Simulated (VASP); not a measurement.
A run of VASP 6.6.1:

The input INCAR:

```
PREC = Accurate ; ENCUT = 520
EDIFF = 1E-6 ; ISMEAR = 0
SIGMA = 0.03 ; LREAL = F
LASPH = T ; NELM = 150
ALGO = Normal ; ISIF = 2
LWAVE = F ; LCHARG = F
METAGGA = R2SCAN ; LMIXTAU = T
NBANDS = 31 ; KPAR = 2
```

The input KPOINTS:

```
Automatic mesh
0
Gamma
  8 8 4
```

Contents of POSCAR:

```
MgZn2O3                                 
1.0
    3.2710993618      0.0000000000      0.0000000000
   -1.6355496859      2.8328551457     -0.0000000000
   -0.0000000000      0.0000000000      7.9743272012
  Mg              Zn              O             
     1     2     3
Direct
     1.0000000000000000    0.0000000000000000    0.9971629443599812
     0.6666666699999979    0.3333333300000021    0.6688221630860797
     0.3333333300000021    0.6666666699999979    0.3330002435731726
     0.6666666699999979    0.3333333300000021    0.9200709898142557
     0.3333333300000021    0.6666666699999979    0.5840603627987780
     1.0000000000000000    0.0000000000000000    0.2470090463677208
```

Potentials or basis: VASP PAW PBE potentials, release 64 (Mg, Zn, O).

The run is started by

```sh
$ cat potpaw_PBE.64/Mg/POTCAR potpaw_PBE.64/Zn/POTCAR potpaw_PBE.64/O/POTCAR > POTCAR
$ mpirun -np 2 vasp_std > vasp.out
```

Hardware: 2 MPI ranks on Intel(R) Xeon(R) Platinum 8488C (Sapphire Rapids), on a shared host.

How long does it take, and how much memory?

Run time: 120 s on 2 MPI ranks on Intel(R) Xeon(R) Platinum 8488C (Sapphire Rapids) (shared host), peak memory 0.23 GiB a rank. Counts: scf iterations 23, k points 35.
